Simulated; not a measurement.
SrMg₂ZnSb₂: settings compared

Run with:

```bash
dft run input.yaml --threads 1 --pin off --max-ram 2560MiB --backend cpu --events-out ev --progress --plain --runs-dir out
```

input.yaml:

```yaml
crystal:
  lattice:
    - [5.040694, -0.004957, 0.004704]
    - [-2.52464, 4.320914, -0.009378]
    - [0.007837, -0.013515, 8.379726]
  atoms:
    - { symbol: Mg, position: [0.354684, 0.676746, 0.631276] }
    - { symbol: Mg, position: [0.665211, 0.344668, 0.364898] }
    - { symbol: Sb, position: [0.333573, 0.664305, 0.26339] }
    - { symbol: Sb, position: [0.663789, 0.323886, 0.741026] }
    - { symbol: Sr, position: [0.991768, 0.999248, 0.990086] }
    - { symbol: Zn, position: [0.877519, 0.929201, 0.433421] }
kpoints:
  mp_grid: { grid: [4, 4, 2], shift: [0.5, 0.0, 0.5] }
magnetization:
  spin_polarized: true
scf:
  occupations: { method: gaussian, width: 0.0213 }
hamiltonian:
  pseudopotentials: { kind: paw }
  xc: pbe
basis:
  ecutwfc: 420
output:
  forces: true
  stress: true
  eigenvalues: true
  write_density: true
  write_potential: true
  elf: true
  volumetric_format: npy
```

Origin of the cell: a cell with a point defect, so it need not be a known compound.

Output of this run (shortened):

```
Pseudopotentials: kind: paw
Pseudopotential: Mg, paw, valence charge 10, recommended cutoff 420 eV (normal), Mg.paw
Pseudopotential: Sb, paw, valence charge 15, recommended cutoff 420 eV (normal), Sb.paw
Pseudopotential: Sr, paw, valence charge 10, recommended cutoff 420 eV (normal), Sr.paw
Pseudopotential: Zn, paw, valence charge 12, recommended cutoff 420 eV (normal), Zn.paw
Functional definition: PBE
  exchange = pbe_x(kappa = kappa, mu = beta*pi^2/3)
  correlation = pbe_c(beta = beta)
Crystal: 6 atoms, lattice volume = 182.408 Å³
Basis set: ecut = 420 eV, 3591 PW (Γ), exchange–correlation on 72×72×120 points (8 copies of the dense FFT grid, shifted against one another)
Bands: 44, of which v1, the nominal top of the filled ones, is band 36 counted from 1 (35 counted from 0)
Symmetry: 1 space group operations
[… 10 lines left out …]
Initial density: superposition of atomic densities (chi_scale 0.1, normalization cell, long waves kept (reshape's long-wave potential 0.06 eV rms))
Functional: x = pbe(κ = 0.804, μ = 0.219515), c = pbe(β = 0.066725)
SCF iter   1: F=—  HF=-23682.780138 eV  Δρ=1.39e-2  dr2=2.80e0  dr2_m=0.00e0  M=0.000 μB ∫|m|=0.000 μB
SCF iter   2: F=—  HF=-23682.300629 eV  Δρ=9.08e-3  dr2=1.05e0  dr2_m=0.00e0  M=0.000 μB ∫|m|=0.000 μB  defer=49
SCF iter   3: F=—  HF=-23678.884554 eV  Δρ=1.28e-2  dr2=4.95e-1  dr2_m=2.04e-1  M=3.627 μB ∫|m|=3.627 μB  defer=49
SCF iter   4: F=—  HF=-23681.581076 eV  Δρ=1.11e-2  dr2=9.56e-2  dr2_m=1.81e-1  M=0.278 μB ∫|m|=0.396 μB  defer=90
SCF iter   5: F=—  HF=-23681.931014 eV  Δρ=6.46e-3  dr2=3.85e-2  dr2_m=5.68e-2  M=0.000 μB ∫|m|=0.176 μB  defer=105
[… 3 lines left out …]
SCF iter   9: F=—  HF=-23682.086254 eV  Δρ=2.00e-4  dr2=3.64e-4  dr2_m=0.00e0  M=0.000 μB ∫|m|=0.000 μB  defer=57
SCF iter  10: F=—  HF=-23682.086314 eV  Δρ=7.70e-5  dr2=7.79e-5  dr2_m=0.00e0  M=0.000 μB ∫|m|=0.000 μB  defer=57
SCF iter  11: F=—  HF=-23682.086279 eV  Δρ=1.63e-5  dr2=3.90e-6  dr2_m=0.00e0  M=0.000 μB ∫|m|=0.000 μB  defer=57
SCF iter  12: F=—  HF=-23682.086282 eV  Δρ=4.49e-6  dr2=2.58e-7  dr2_m=0.00e0  M=0.000 μB ∫|m|=0.000 μB  defer=57
SCF iter  13: F=-23682.086282 eV  HF=-23682.086282 eV  Δρ=1.19e-6  dr2=1.23e-8  dr2_m=0.00e0  M=0.000 μB ∫|m|=0.000 μB
SCF 1 converged in 13 iterations: F = -23682.086282 eV  dr2 = 1.23e-8
SCF converged after 13 iterations
Magnetization: 0.0000 μB (36.0000 up, 36.0000 down)
Absolute magnetization: 0.0000 μB (∫|ρ↑−ρ↓|)
Spin contamination: 0.0000 ħ² per cell (⟨S²⟩ above its minimum at these occupations)
Per-site moments (μB) at R_I (Å): [(0.0, 1.161233), (0.0, 1.080236), (0.0, 1.139594), (0.0, 1.212849), (0.0, 1.457312), (0.0, 1.080236)]
Free energy (F): -23682.086282 eV
Harris-Foulkes:  -23682.086282 eV  (|F-HF|=6.33e-10)
Internal energy: -23682.086282 eV  (E = F + TS)
E sigma→0 (E₀):  -23682.086282 eV
Fermi energy:    7.109681 eV
--- Per-component energies (eV) ---
  E_band       = -1226.193095
  E_kinetic    = 936.353658
  E_local      = -10223.556552  (includes V_loc(G=0)·N_el)
  E_nonlocal   = 1727.954244
  E_hartree    = 4146.250942
  E_xc         = -642.900965
  E_vxc        = -477.903785  (∫ρ·V_xc dr)
  E_paw        = -14256.846373  (= ΣΔE_a)
  E_vpaw       = -1481.537250  (= ΣTr[D̂ρ^β])
  E_aug_tail   = -0.000373  (compensation charges beyond the density's cutoff)
  E_ewald      = -5369.340864
  E_smearing   = -0.000000  (= −TS)
  Σ components = -23682.086282   (vs F -23682.086282, Δ=0.00e0)
--- Forces (eV/Å), atoms counted from 1 ---
  atom   1  Mg    -0.383734    -0.313196     0.031280
  atom   2  Mg    -0.024252    -0.526463     0.053079
  atom   3  Sb    -0.614021    -0.240361    -0.361999
  atom   4  Sb     0.027461     0.140134    -0.161560
  atom   5  Sr     0.067848    -0.004761     0.019501
  atom   6  Zn     0.926691     0.944639     0.419711
  max |Σ_I F_I| component: 1.23e-5 eV/Å
--- Stress (GPa, compression-positive) ---
       -1.314028       0.189104       0.413086
        0.189104      -1.193077       0.404165
        0.413085       0.404165      -3.794392
  P = ⅓ Tr σ = -2.1005 GPa (-21.005 kbar)
```

The same input was run again with these changes:

1. `scf.algorithm` default → direct_min
2. `scf.occupations.method` gaussian → fermi_dirac; `scf.occupations.width` 0.0213 → 0.01; `scf.n_extra_bands` default → 1
3. `scf.occupations.method` gaussian → methfessel_paxton; `scf.occupations.width` 0.0213 → 0.1; `scf.n_extra_bands` default → 32
4. `scf.n_extra_bands` default → 32; `basis.ecutwfc` 420 → "200 eV"

| run | end | SCF iterations | P (GPa) | max force component (eV/Å) | gap on mesh (eV) | moment (μB) | ΔE(σ→0) (meV/atom) |
| --- | --- | --- | --- | --- | --- | --- | --- |
| base | converged | 13 | -2.10 | 0.945 | 0.46 | 0.00 | 0 |
| 1 | converged | 9 | -2.10 | 0.945 | 0.46 | 0.00 | 0.00 |
| 2 | converged | 13 | -2.10 | 0.945 | 0.46 | 0.00 | 0.00 |
| 3 | converged | 13 | -2.10 | 0.945 | 0.46 | 0.00 | -0.01 |
| 4 | converged | 12 | -2.36 | 0.900 | 0.44 | 0.00 | 5162.55 |

Energies are compared only where functional, datasets, charge and starting cell are the same.

Not properties of the system: run 4 (too coarse or loose: `basis.ecutwfc` = "200 eV").

Caveats of the base run: no spin-orbit coupling, though heavy elements are present; spin is on but no moment was typed.

Run 4: the cutoff lies below the datasets' advice.

The base run ran for 22 s on 1 thread of Arm Neoverse V2 (shared host), peak memory 0.52 GiB, from the program's own first density.
